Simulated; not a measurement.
**SrPb in the CrB-type structure**

Computed with an electronic-structure code (plane waves, PAW, 420 eV cutoff): PBE with spin–orbit coupling, two-component spinors, 8×8×8 k-mesh, Gaussian smearing of 0.05 eV. The datasets are the program's generated set soft_2.

```cif
data_structure
_symmetry_space_group_name_H-M 'Cmcm'
_symmetry_Int_Tables_number 63
_cell_length_a 5.1228
_cell_length_b 12.4028
_cell_length_c 4.7114
_cell_angle_alpha 90.000
_cell_angle_beta 90.000
_cell_angle_gamma 90.000
_cell_volume 299.35
loop_
_atom_site_label
_atom_site_type_symbol
_atom_site_symmetry_multiplicity
_atom_site_Wyckoff_symbol
_atom_site_fract_x
_atom_site_fract_y
_atom_site_fract_z
_atom_site_occupancy
Sr1 Sr 4 c 0.00000 0.13338 0.75000 1
Pb1 Pb 4 c 0.00000 0.41541 0.75000 1
```

The start was a prototype's sites filled with these elements; the Crystallography Open Database holds the compound in this structure.

The pressure at this geometry is -0.2 GPa.

Task: Which orbitals carry the states at the Fermi level, and how many states are there?

Result: Within 0.1 eV of it: Pb 6p 82 %, Sr 5s 11 % (shares among the projected shells, which hold 71 % of the states there). The Fermi level sits on a steep edge: the density of states is 1.4, 1.7 and 2.3 states/eV per cell at −0.1, 0 and +0.1 eV.

Density of states (tetrahedra, averaged over 0.4 eV; states/eV per cell of 4 atoms; energy in eV from the Fermi level; projections on Löwdin-orthogonalised atomic orbitals, summed over sites):

```
    E  total  Pb 6p  Pb 6s  Sr 5s  Sr 4p  Sr 4s
-7.65   1.13   0.11   0.98   0.03   0.01   0.00
-7.25   2.16   0.23   1.77   0.13   0.01   0.00
-6.85   0.90   0.11   0.75   0.03   0.00   0.00
-6.45   0.00   0.00   0.00   0.00   0.00   0.00
-6.05   0.00   0.00   0.00   0.00   0.00   0.00
-5.65   0.00   0.00   0.00   0.00   0.00   0.00
-5.25   0.00   0.00   0.00   0.00   0.00   0.00
-4.85   0.00   0.00   0.00   0.00   0.00   0.00
-4.45   0.00   0.00   0.00   0.00   0.00   0.00
-4.05   0.00   0.00   0.00   0.00   0.00   0.00
-3.65   0.00   0.00   0.00   0.00   0.00   0.00
-3.25   0.90   0.61   0.02   0.23   0.00   0.02
-2.85   2.58   1.93   0.06   0.47   0.02   0.03
-2.45   3.05   2.44   0.11   0.34   0.03   0.02
-2.05   2.54   2.08   0.09   0.22   0.02   0.01
-1.65   2.13   1.79   0.06   0.13   0.02   0.01
-1.25   3.58   2.99   0.07   0.21   0.02   0.01
-0.85   2.98   2.46   0.06   0.10   0.01   0.00
-0.45   1.29   0.97   0.03   0.05   0.00   0.00
-0.05   1.67   1.00   0.08   0.13   0.00   0.00
 0.35   3.49   1.80   0.15   0.25   0.01   0.00
 0.75   2.38   1.07   0.10   0.17   0.00   0.00
 1.15   3.01   1.10   0.13   0.29   0.01   0.00
 1.55   1.73   0.54   0.09   0.24   0.00   0.00
```

Wall times with 4 atoms in the input: PBE single point, 60 s; PBE single point with spin-orbit coupling, 1.7 min. They ran on 2 threads of Intel Xeon 6975P-C (Granite Rapids). Launch command: `dft run input.yaml --threads 2 --pin off --max-ram 2662MiB --backend cpu --events-out ev --progress --plain --runs-dir out`. The times give a sense of scale, and aren't a controlled comparison. The hosts were shared, and the program was a development build.
